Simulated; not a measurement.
A generator proposed this cell of TiSn2GeSe6.

```xyz
10
Lattice="0.0000 4.8738 4.8738 4.8738 0.0000 4.8738 4.8738 4.8738 0.0000" Properties=species:S:1:pos:R:3 pbc="T T T"
Ti    0.0000    0.0000    0.0000
Sn    2.4369    2.4369    2.4369
Sn    7.3107    7.3107    7.3107
Ge    4.8738    4.8738    4.8738
Se    2.4369    4.8738    4.8738
Se    7.3107    4.8738    4.8738
Se    4.8738    2.4369    4.8738
Se    4.8738    7.3107    4.8738
Se    4.8738    4.8738    2.4369
Se    4.8738    4.8738    7.3107
```

The calculation used an electronic-structure code, DFT PBE, scalar-relativistic, plane waves, PAW. Plane waves to 420 eV, a k mesh through Γ of 4×4×4 on the computed 10-atom cell and Gaussian smearing (0.10 eV); collinear spin from starting moments 1.0 0.0 0.0 0.0 0.0 0.0 0.0 0.0 0.0 0.0 μB.

Energies over the elements count from the elements' standard structures at the same level, with no fitted energy shifts. The references include grey tin.

Question: What does a single point on this coarse mesh give?

Answer: The pressure is 6.2 GPa (it wants to expand), the largest force is 0.19 eV/Å, and the energy is −0.11 eV/atom against the elements. The shortest distance is 2.44 Å.

Question: How much does it gain on relaxing, and where does it end?

Answer: Relaxing gains under 0.1 eV/atom (the start's value is from the coarse mesh, so the gain is rough) in 7 ionic steps and ends at −0.16 eV/atom on the finer mesh. The symmetry stays Fm-3m (No. 225). The volume per atom grows by 10.1 %, from 23.2 to 25.5 Å³. The shortest distance goes from 2.44 Å (Ge–Se and Ti–Se) to 2.49 Å (Ti–Se). Conventional cell: a = 10.064 Å. Ti has 6 Se at 2.49 Å; Sn has 12 Se at 3.56 Å; Ge has 6 Se at 2.54 Å; Se is surrounded by 1 Ti at 2.49 Å, 1 Ge at 2.54 Å, 8 Se at 3.52–3.60 Å and 4 Sn at 3.56 Å.

The last run used an 8×8×8 mesh for its 10-atom cell and Gaussian smearing of 0.10 eV. The reference form of Se is held partly by dispersion forces, which this level lacks. The relaxation can't lower the symmetry of the start. A structure relaxed within its symmetry needn't be a true minimum.

Wall times with 10 atoms in the input, where recorded: PBE single point, 52 s; PBE cell relaxation (2 runs), 2.2 to 2.5 min each. They ran on one thread of Intel Xeon at 2.7 GHz. Launch command: `dft run input.yaml --threads 1 --pin off --max-ram 2560MiB --backend cpu --events-out ev --progress --plain --runs-dir out`. This isn't a like-for-like benchmark. The hosts were shared, and the program was a development build.
